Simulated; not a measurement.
Computed with DFT PBE, scalar-relativistic, plane waves, PAW. All cells share a 420 eV cutoff and Γ-centred k meshes spaced at most about 0.3 Å⁻¹ (about 0.25 or finer for metals, 2π included). No spin polarisation.

These are static total energies at zero pressure.

Question: Order these relaxed structures of Ge₂Sb₂O by energy, lowest first, with the energy over the lowest of them.
A. Space group I4/mmm (No. 139), tetragonal, a = 5.898 Å, c = 6.508 Å. Ge has 1 O at 1.80 Å, 1 Ge at 2.90 Å and 4 Sb at 2.95 Å; Sb is surrounded by 4 Ge at 2.95 Å, 2 Sb at 3.25 Å and 4 O at 3.37 Å; O is surrounded by 2 Ge at 1.80 Å and 8 Sb at 3.37 Å.
B. Space group I4/mmm (No. 139), tetragonal, a = 4.479 Å, c = 11.436 Å. Ge is surrounded by 2 Sb at 2.86 Å, 4 Ge at 3.17 Å and 4 O at 3.63 Å; Sb is surrounded by 2 O at 2.24 Å and 2 Ge at 2.86 Å; O is surrounded by 4 Sb at 2.24 Å and 8 Ge at 3.63 Å.
C. Space group I4/mmm (No. 139), tetragonal, a = 5.770 Å, c = 7.108 Å. Ge is surrounded by 4 Sb at 2.89 Å; Sb has 1 O at 1.99 Å and 4 Ge at 2.89 Å; around O lie 2 Sb at 1.99 Å.
D. Space group P4/mmm (No. 123), tetragonal, a = 4.094 Å, c = 7.115 Å. Around Ge lie 1 Ge at 2.51 Å, 4 Sb at 3.08 Å and 4 O at 3.15 Å; Sb has 4 Sb at 2.89 Å and 4 Ge at 3.08 Å; O has 8 Ge at 3.15 Å (long against covalent radii, as for large ions).

Answer: A (0 meV/atom), C (225 meV/atom), B (268 meV/atom), D (763 meV/atom). Counting Ge or Sb atoms around O (for each partner element, those within 1.25 times its shortest distance or 1.15 times the sum of covalent radii, where it is the nearest in units of that sum or under 1.3; the shortest distance is added where it exceeds 1.18 times the sum of covalent radii): A has O 2; C has O 2; B has O 4; D has O 8 from 3.2 Å. D holds Ge–Ge pairs (shortest 2.51 Å) and Sb–Sb nets (shortest 2.89 Å) (bonds between like non-metal atoms; other contacts aren't counted). All come from invented guesses. The lowest form computed isn't among them: it has space group P4/mmm (No. 123), 21.3 Å³/atom and lies 18 meV/atom below the best shown.

Spin–orbit coupling, which can matter for Sb, is left out. Cells relaxed within their symmetry can be saddle points. Some candidate types were left out of the draw beforehand, so a known form may be missing.
